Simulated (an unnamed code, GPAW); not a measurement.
CsCl: GLLB-SC, run from Python

These are simulated results from GPAW 26.7.0, not measurements. The cell was built from a prototype and was relaxed with r2SCAN in plane waves (unnamed code). Not every such cell is a known phase. All runs are without spin polarisation.

It is cubic, Fm-3m (No. 225); conventional cell a = 7.005 Å, 42.96 Å³ an atom. Cs is surrounded by 6 Cl at 3.50 Å; Cl is surrounded by 6 Cs at 3.50 Å.

GLLB-SC is a model potential. Its fundamental gap is the Kohn-Sham gap plus a derivative discontinuity, which the script evaluates at the band edges among the listed k points. Its total energy isn't variational and serves nothing here.

The script, run.py:

```python
import json
from ase import Atoms
from gpaw import GPAW, PW, FermiDirac

atoms = Atoms(['Cs', 'Cl'],
              cell=[[0.0, 3.50229, 3.50229], [3.50229, 0.0, 3.50229], [3.50229, 3.50229, 0.0]],
              scaled_positions=[[0.0, -0.0, -0.0], [0.5, 0.5, 0.5]],
              pbc=True)
calc = GPAW(mode=PW(400), xc='GLLBSC', kpts={'size': (4, 4, 4), 'gamma': True},
            occupations=FermiDirac(0.02), maxiter=100, legacy_gpaw=True, txt='gpaw.txt')
atoms.calc = calc
res = {'energy': atoms.get_potential_energy(force_consistent=True)}
res['electrons'] = calc.get_number_of_electrons()
res['k'] = calc.get_ibz_k_points().tolist()
res['levels'] = [calc.get_eigenvalues(kpt=i).tolist() for i in range(len(res['k']))]
points = [[0.0, 0.0, 0.0], [0.5, 0.0, 0.5], [0.625, 0.25, 0.625], [0.375, 0.375, 0.75], [0.5, 0.5, 0.5], [0.5, 0.25, 0.75], [0.0, 0.5, 0.5]]
bands = calc.fixed_density(kpts=points, symmetry='off', nbands=round(res['electrons']) // 2 + 6, convergence={'bands': -2}, txt='bands.txt')
res['points'] = [bands.get_eigenvalues(kpt=i).tolist() for i in range(len(points))]
homo, lumo = bands.get_homo_lumo()
potential = calc.hamiltonian.xc.response.calculate_discontinuity_potential(homo, lumo)
res['discontinuity'] = bands.hamiltonian.xc.response.calculate_discontinuity(potential)
json.dump(res, open('results.json', 'w'))
print('free energy (eV):', round(res['energy'], 5))
```

Command: `python run.py`.

The log gpaw.txt, trimmed of paths, versions and times, then the last line on the terminal. An iter line gives the energy in eV and the logarithms of the changes of orbitals (plane waves alone) and density (c: converged):

```
___ ___ ___ _ _ _
 |   |   |_  | | | |

 | | | | | . | | | |

 |__ |  _|___|_____|  26.7.0
 |___|_|

Input parameters:
  kpts: {gamma: True,
         size: (4, 4, 4)}
  maxiter: 100
  mode: {ecut: 400.0,
         name: pw}
  occupations: {fixmagmom: False,
                name: fermi-dirac,
                width: 0.02}
  xc: GLLBSC

System changes: positions, numbers, cell, pbc, initial_charges, initial_magmoms

Initialize ...

species:
  Cs:
    name:    Caesium
    Z:       55.0
    valence: 9
    core:    46
    charge:  0.0  # [|e|]
    compensation charges:
      type: gauss
      rc: 0.33  # [Å]
      lmax: 2
    cutoffs:
      filter: 2.06  # [Å]
      core: 2.51  # [Å]
    projectors
    | kind |    occ | energy [eV] | rcut [Å] |

    |------|--------|-------------|----------|

    |   5s |  2.000 |     -26.300 |    1.164 |

    |   6s |  1.000 |      -2.756 |    1.164 |

    |   5p |  6.000 |     -13.212 |    1.058 |

    |    p |        |      13.999 |    1.058 |

    |    d |        |       0.000 |    1.058 |

    Using partial waves for Cs as LCAO basis

  Cl:
    name:    Chlorine
    Z:       17.0
    valence: 7
    core:    10
    charge:  0.0  # [|e|]
    compensation charges:
      type: gauss
      rc: 0.25  # [Å]
      lmax: 2
    cutoffs:
      filter: 1.40  # [Å]
      core: 1.49  # [Å]
    projectors
    | kind |    occ | energy [eV] | rcut [Å] |

    |------|--------|-------------|----------|

    |   3s |  2.000 |     -24.525 |    0.794 |

    |   3p |  5.000 |     -12.463 |    0.794 |

    |    s |        |       2.686 |    0.794 |

    |    p |        |      14.748 |    0.794 |

    |    d |        |       0.000 |    0.794 |

    Using partial waves for Cl as LCAO basis

Reference energy: -224250.620610  # eV

Spin-paired calculation

Convergence criteria:
 Maximum [total energy] change in last 3 cyles: 0.0005 eV / valence electron
 Maximum integral of absolute [dens]ity change: 0.0001 electrons / valence electron
 Maximum integral of absolute [eigenst]ate change: 4e-08 eV^2 / valence electron
 Maximum number of scf [iter]ations: 100
 (Square brackets indicate name in SCF output, whereas a 'c' in
 the SCF output indicates the quantity has converged.)

Symmetries present (total): 48

  ( 1  0  0)  ( 1  0  0)  ( 1  0  0)  ( 1  0  0)  ( 1  0 -1)  ( 1  0 -1)
  ( 1  0 -1)  ( 1 -1  0)  ( 0  1  0)  ( 0  0  1)  ( 1  0  0)  ( 1 -1  0)
  ( 1 -1  0)  ( 1  0 -1)  ( 0  0  1)  ( 0  1  0)  ( 1 -1  0)  ( 1  0  0)

  ( 1  0 -1)  ( 1  0 -1)  ( 1 -1  0)  ( 1 -1  0)  ( 1 -1  0)  ( 1 -1  0)
  ( 0  1 -1)  ( 0  0 -1)  ( 1  0  0)  ( 1  0 -1)  ( 0 -1  1)  ( 0 -1  0)
  ( 0  0 -1)  ( 0  1 -1)  ( 1  0 -1)  ( 1  0  0)  ( 0 -1  0)  ( 0 -1  1)

  ( 0  1  0)  ( 0  1  0)  ( 0  1  0)  ( 0  1  0)  ( 0  1 -1)  ( 0  1 -1)
  ( 1  0  0)  ( 0  1 -1)  ( 0  0  1)  (-1  1  0)  ( 1  0 -1)  ( 0  1  0)
  ( 0  0  1)  (-1  1  0)  ( 1  0  0)  ( 0  1 -1)  ( 0  0 -1)  (-1  1  0)

  ( 0  1 -1)  ( 0  1 -1)  ( 0  0  1)  ( 0  0  1)  ( 0  0  1)  ( 0  0  1)
  ( 0  0 -1)  (-1  1  0)  ( 1  0  0)  ( 0  1  0)  ( 0 -1  1)  (-1  0  1)
  ( 1  0 -1)  ( 0  1  0)  ( 0  1  0)  ( 1  0  0)  (-1  0  1)  ( 0 -1  1)

  ( 0  0 -1)  ( 0  0 -1)  ( 0  0 -1)  ( 0  0 -1)  ( 0 -1  1)  ( 0 -1  1)
[... 1 lines left out ...]
  ( 0  1 -1)  ( 1  0 -1)  (-1  0  0)  ( 0 -1  0)  ( 0 -1  0)  (-1  0  1)

  ( 0 -1  1)  ( 0 -1  1)  ( 0 -1  0)  ( 0 -1  0)  ( 0 -1  0)  ( 0 -1  0)
  ( 0 -1  0)  (-1  0  1)  ( 1 -1  0)  ( 0  0 -1)  ( 0 -1  1)  (-1  0  0)
  ( 1 -1  0)  ( 0  0  1)  ( 0 -1  1)  (-1  0  0)  ( 1 -1  0)  ( 0  0 -1)

  (-1  1  0)  (-1  1  0)  (-1  1  0)  (-1  1  0)  (-1  0  1)  (-1  0  1)
  ( 0  1  0)  ( 0  1 -1)  (-1  0  1)  (-1  0  0)  ( 0  0  1)  ( 0 -1  1)
  ( 0  1 -1)  ( 0  1  0)  (-1  0  0)  (-1  0  1)  ( 0 -1  1)  ( 0  0  1)

  (-1  0  1)  (-1  0  1)  (-1  0  0)  (-1  0  0)  (-1  0  0)  (-1  0  0)
  (-1  1  0)  (-1  0  0)  ( 0  0 -1)  ( 0 -1  0)  (-1  1  0)  (-1  0  1)
  (-1  0  0)  (-1  1  0)  ( 0 -1  0)  ( 0  0 -1)  (-1  0  1)  (-1  1  0)

64 k-points: 4 x 4 x 4 Monkhorst-Pack grid + [1/8,1/8,1/8]
8 k-points in the irreducible part of the Brillouin zone
       k-points in crystal coordinates                weights
   0:     0.00000000    0.00000000    0.00000000          1/64
   1:     0.25000000    0.25000000    0.00000000          6/64
   2:     0.25000000    0.25000000    0.25000000          8/64
   3:     0.50000000    0.25000000   -0.25000000          6/64
   4:     0.50000000    0.25000000    0.25000000         12/64
   5:     0.50000000    0.50000000    0.00000000          3/64
   6:     0.50000000    0.50000000    0.25000000         24/64
   7:     0.50000000    0.50000000    0.50000000          4/64

Wave functions: Plane wave expansion
  Cutoff energy: 400.000 eV
  Number of coefficients (min, max): 1471, 1588
  Pulay-stress correction: 0.000000 eV/Ang^3 (de/decut=0.000000)
  Using FFTW library
  ScaLapack parameters: grid=1x1, blocksize=None
  Wavefunction extrapolation:
    Improved wavefunction reuse through dual PAW basis

Occupation numbers: Fermi-Dirac:
  width: 0.0200  # eV

Eigensolver
   Davidson(niter=2)

Densities:
  Coarse grid: 24*24*24 grid
  Fine grid: 48*48*48 grid
  Total Charge: 0.000000

Density mixing:
  Method: separate
  Backend: msr1
  Linear mixing parameter: 0.05
  old densities: 10
  Width of damping distribution: 1.1
  Damping of long wavelength oscillations: 20

Hamiltonian:
  XC and Coulomb potentials evaluated on a 48*48*48 grid
  Using the GLLBSC Exchange-Correlation functional
  External potential:
    NoExternalPotential

XC parameters: GLLBSC functional being used consists of
  -----------------------------------------------------------------------
  | Weight | Module     | Description                                   |

  -----------------------------------------------------------------------
  |  1.000 | SCREENING  | GGA_X_PBE_SOL with 2 nearest neighbor stencil |

  |  1.000 | RESPONSE   | eps=0.0500 eV                                 |

  |  1.000 | XC         | GGA_C_PBE_SOL with 2 nearest neighbor stencil |

  -----------------------------------------------------------------------

Total number of cores used: 1

Number of atoms: 2
Number of atomic orbitals: 9
Number of bands in calculation: 9
Number of valence electrons: 16
Bands to converge: occupied

... initialized

Initializing position-dependent things.

Density initialized from atomic densities
Creating initial wave functions:
  9 bands from LCAO basis set
Positions:
   0 Cs     0.000000    0.000000    0.000000    ( 0.0000,  0.0000,  0.0000)
   1 Cl     3.502290    3.502290    3.502290    ( 0.0000,  0.0000,  0.0000)

Unit cell:
           periodic     x           y           z      points  spacing
  1. axis:    yes    0.000000    3.502290    3.502290    24     0.1685
  2. axis:    yes    3.502290    0.000000    3.502290    24     0.1685
  3. axis:    yes    3.502290    3.502290    0.000000    24     0.1685

  Lengths:   4.952986   4.952986   4.952986
  Angles:   60.000000  60.000000  60.000000

Effective grid spacing dv^(1/3) = 0.1839

iter:   1    -9.560993
iter:   2    -7.265560   -0.88  -1.08
iter:   3    -8.629831   -1.11  -1.10
iter:   4    -7.076917   -1.64  -1.02
iter:   5    -7.312355   -1.90  -1.21
iter:   6    -6.891606   -1.95  -1.12
iter:   7    -6.940603   -3.19  -1.63
iter:   8    -6.847384   -2.96  -1.67
iter:   9    -6.848415   -3.86  -2.87
iter:  10    -6.843769c  -4.45  -2.80
iter:  11    -6.850027c  -5.24  -3.14
iter:  12    -6.848530c  -5.70  -3.56
iter:  13    -6.848697c  -6.49  -3.78
iter:  14    -6.848587c  -7.54c -4.23c

Converged after 14 iterations.

Energy contributions relative to reference atoms: (reference = -224250.620610)

Kinetic:         -1.049970
Potential:       +2.040117
External:        +0.000000
XC:              -7.762631
Entropy (-ST):   -0.000000
Local:           -0.076103
SIC:             +0.000000
--------------------------
Free energy:     -6.848587
Extrapolated:    -6.848587

GLLBSC response reference energy: -1.98755 eV (from HOMO)

Showing only first 2 kpts
 Kpt  Band  Eigenvalues  Occupancy
  0     6     -2.12454    2.00000
  0     7     -2.12453    2.00000
  0     8      4.45770    0.00000

  1     6     -2.10253    2.00000
  1     7     -2.10252    2.00000
  1     8      5.55118    0.00000

Fermi level: 0.97914

Gap: 6.445 eV
Transition (v -> c):
  (s=0, k=5, n=7, [0.50, 0.50, 0.00]) -> (s=0, k=0, n=8, [0.00, 0.00, 0.00])
Direct/indirect transitions are different
Direct gap: 6.582 eV
Transition at: (s=0, k=0, n=7, [0.00, 0.00, 0.00])

free energy (eV): -6.84859
```

The gap in the log is over the mesh alone; results.json adds the listed points. GLLB-SC gives a gap of 9.37 eV (6.445 eV Kohn-Sham over the listed points plus 2.928 eV discontinuity). On the same cell, plane-wave PBE (unnamed code, 6×6×6 k points and the special points) gives a gap of 4.92 eV and r2SCAN a gap of 5.49 eV; on shared hosts these took about 1.7 and 4.3 core-seconds on the 2-atom cell. Spin-orbit coupling, left out in all these runs, can cut or reorder the gap by tenths of an eV, up to about 1 eV with Pb or Bi.

The runs are scalar-relativistic, without spin-orbit coupling.
